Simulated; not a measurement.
Method: DFT PBE, scalar-relativistic, plane waves, PAW. All cells share a 420 eV cutoff and Γ-centred k meshes spaced about 0.3 Å⁻¹ or finer (0.25 for metals, 2π included). No spin polarisation.

Structures of MgCd₂O₃, relaxed with PBE:

A.

Space group Immm (No. 71). a = 3.229 Å, b = 4.648 Å, c = 9.866 Å, α = 90.00°, β = 90.00°, γ = 90.00°
```
atom  site  symmetry       x       y       z
  Mg    2a       mmm  0.0000  0.0000  0.0000
  Cd    4i       mm2  0.0000  0.0000  0.6685
   O    4j       mm2  0.5000  0.0000  0.8523
   O    2d       mmm  0.0000  0.5000  0.0000
```

B.

Space group P-3m1 (No. 164). a = 3.238 Å, b = 3.238 Å, c = 8.091 Å, α = 90.00°, β = 90.00°, γ = 120.00°
| atom | site | symmetry | x | y | z |
| --- | --- | --- | --- | --- | --- |
| Mg | 1a | -3m. | 0.0000 | 0.0000 | 0.0000 |
| Cd | 2d | 3m. | 0.6667 | 0.3333 | 0.3232 |
| O | 2d | 3m. | 0.6667 | 0.3333 | 0.8586 |
| O | 1b | -3m. | 0.0000 | 0.0000 | 0.5000 |

C.

Space group Cmc2_1 (No. 36). a = 10.638 Å, b = 6.132 Å, c = 5.561 Å, α = 90.00°, β = 90.00°, γ = 90.00°
```json
{"atom": "Mg", "site": "4a", "symmetry": "m..", "x": "0.0000", "y": "0.1609", "z": "0.0042"}
{"atom": "Cd", "site": "8b", "symmetry": "1", "x": "0.8373", "y": "0.3276", "z": "0.4962"}
{"atom": "O", "site": "8b", "symmetry": "1", "x": "0.8465", "y": "0.3210", "z": "0.9010"}
{"atom": "O", "site": "4a", "symmetry": "m..", "x": "0.0000", "y": "0.1365", "z": "0.3614"}
```

With PBE the energies per atom relative to A are: B −16 meV, C −40 meV.

Problem. What do the differences become with r2SCAN (500 eV) at these PBE geometries?

Solution. The order changes from C < B < A to B < A < C.

```tsv
cell	group	coarse PBE screen (meV/atom, to 10)	PBE, fine mesh (meV/atom)	r2SCAN at the PBE cell (meV/atom)	r2SCAN pressure (GPa)	gap PBE (eV)	gap r2SCAN (eV)
A	Immm	0	0	0	-5.2	0.35	0.87
B	P-3m1	-10	-16	-18	-5.2	0.60	1.12
C	Cmc2_1	-40	-40	14	-3.7	0.85	1.23
```

Energies count from A, gaps are read on the mesh, and pressure is positive in compression.

Kohn–Sham gaps at this level usually fall short of measured ones. Small gaps are read on the mesh alone, and bands can cross between its points. With atoms moved at random, B and C came back. A had no clear such test and can be a saddle point.

Wall times with 6 to 12 atoms in the input, where recorded: r2SCAN single point (3 runs), 35 s to 3.8 min each; PBE cell relaxation (3 runs), 76 s to 11 min each. They ran on one thread of Intel Xeon at 2.5 GHz (Skylake/Cascade Lake). Launch command: `dft run input.yaml --threads 1 --pin off --max-ram 2560MiB --backend cpu --events-out ev --progress --plain --runs-dir out`. This isn't a like-for-like benchmark. The hosts were shared with other jobs. The program was a development build.
